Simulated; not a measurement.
All numbers below come from DFT PBE, scalar-relativistic, plane waves, PAW. Several structures of GaC were relaxed, and the powder pattern of one of them was computed from 10° to 70° in 2θ (λ = 1.5406 Å; lines under 1 % are left out).

Cu Kα1 powder pattern (kinematic, no thermal factors).
2θ (°) (relative intensity): 18.15 (15), 27.37 (17), 32.67 (100), 33.97 (1), 36.78 (2), 37.62 (10), 43.13 (40), 46.45 (9), 50.00 (6), 57.94 (29), 58.30 (20), 61.60 (3), 65.58 (10), 66.80 (1), 68.45 (11)

Problem. Which structure gives it?
1. Space group P-6m2 (No. 187), hexagonal, a = 3.163 Å, c = 9.766 Å. Ga on a site of symmetry -6m2 has 2 C at 1.81 Å; around Ga on a site of symmetry 3m lie 1 C at 1.89 Å, 3 C at 2.17 Å and 1 Ga at 2.36 Å; C on a site of symmetry 3m is surrounded by 2 Ga at 1.81–1.89 Å; 1 more site not described.
2. Space group P6_3mc (No. 186), hexagonal, a = 3.258 Å, c = 5.615 Å. Ga is surrounded by 4 C at 2.00–2.05 Å; around C lie 4 Ga at 2.00–2.05 Å.
3. Space group Fm-3m (No. 225), cubic, a = 4.396 Å. Ga is surrounded by 6 C at 2.20 Å; C has 6 Ga at 2.20 Å.

Solution. 1. Its strongest line, at 2θ = 32.67°, has d = λ/(2 sin θ) = 2.739 Å and is the (1 0 0) reflection of the conventional P-6m2 cell with a = 3.163 Å, c = 9.766 Å. The others have their strongest lines at 35.6° (2); 35.3° (3).

The cells needn't be stable.
